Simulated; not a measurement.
Computed with DFT PBE, scalar-relativistic, plane waves, PAW. All cells share a 420 eV cutoff and Γ-centred k meshes spaced about 0.3 Å⁻¹ or finer (0.25 for metals, 2π included). No spin polarisation.

Temperature and zero-point effects are left out.

Compare these two cells of K3Li3P2, each relaxed at this level.

A.

```
K Li P
1.0
     0.00000    6.24788    4.58682
     5.34894    0.00000    4.58682
     5.34894    6.24788    0.00000
K Li P
3 3 2
Direct
  0.44762 0.44762 0.05238
  0.94762 0.94762 0.55238
  0.73925 0.73925 0.26075
  0.92568 0.34124 0.07432
  0.34124 0.92568 0.65876
  0.37188 0.37188 0.62812
  0.61157 0.16805 0.38843
  0.16805 0.61157 0.83195
```

B.

```
K Li P
1.0
     7.76740    0.00000    0.00000
    -3.88370    6.72677    0.00000
     0.00000    0.00000    5.19417
K Li P
3 3 2
Cartesian
  4.8962 0.0000 2.5971
  -2.4481 4.2402 2.5971
  1.4356 2.4865 2.5971
  3.2021 0.0000 0.0000
  -1.6011 2.7731 0.0000
  2.2826 3.9537 0.0000
  0.0000 4.4845 0.0000
  3.8837 2.2423 0.0000
```

Question: Which is lower in energy, and by how much?

Answer: A is lower, by 30 meV/atom. A has space group Fmm2 (No. 42), 38.3 Å³/atom and no gap on its mesh; B has space group P-62m (No. 189), 33.9 Å³/atom and no gap. Counting K or Li atoms around P (for each partner element, those within 1.25 times its shortest distance or 1.15 times the sum of covalent radii, where it is the nearest in units of that sum or under 1.3; a plus sign parts groups by distance over the sum of covalent radii), A has P 6 and B has P 3+6. The lower one is the more open, so pressure narrows the difference. Both come from trial cells of a structure search, whose lowest cell (R-3m, 27.0 Å³/atom) lies 86 meV/atom below the lower of the two.

Cells relaxed within their symmetry can be saddle points. Some types were kept out of the candidates beforehand, so the set may lack a known form.

Time and hardware: 3 of the runs behind this (PBE cell relaxation; inputs of 8 atoms) took 50 s to 2.5 min of wall time each, on one thread of Arm Neoverse V2. Launch command: `dft run input.yaml --threads 1 --pin off --max-ram 2560MiB --backend cpu --events-out ev --progress --plain --runs-dir out`. The hosts were shared, and the program was a development build.
